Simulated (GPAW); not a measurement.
CuO:

```
CELL_PARAMETERS angstrom
3.17550 0.00000 0.00000
0.00000 3.17550 0.00000
0.00000 0.00000 4.64953
ATOMIC_POSITIONS crystal
Cu 0.00000 0.00000 0.00000
Cu 0.50000 0.50000 0.00000
O 0.50000 0.00000 0.26700
O 0.00000 0.50000 0.73300
```

The cell was built by a generator and needn't be a form met in nature.

Base run:

```yaml
Program: GPAW 26.7.0
Functional: PBE
Potentials_or_basis: PAW data sets generated in the run's folder for this functional
Cutoff: 800 eV
Basis: pw
k_mesh: 8 × 8 × 6
Occupations: fermi-dirac, width 0.05 eV
Spin: no spin polarisation
```

Its results: band gap on the k mesh none (metal or under the smearing width); pressure 18.6 GPa; largest force 0.664 eV/Å.

Problem. The run is repeated on the same cell with these changes: potentials or basis from PAW data sets generated in the run's folder for this functional to SG15 ONCV 1.2; cutoff from 800 eV to 1100 eV; valence electrons from 34 to 50. What comes out?

Solution. Band gap on the k mesh none (metal or under the smearing width); pressure 16.8 GPa; largest force 0.896 eV/Å.

Caveats: the run has no spin polarisation; semilocal functionals often make such compounds metallic where correlation or magnetic order opens a gap, which also shifts bond lengths; with this Cu data set, volumes or pressures lay over 1.5 % or 2 GPa off other programs in two to four cells of ten (some runs).

Time and hardware: of two timed runs behind this (PBE single point; inputs of 4 atoms), the shorter took 93 s of wall time and the longer 2.5 min, on one thread of Arm Neoverse V2. The hosts were shared with other jobs, which can slow a run.
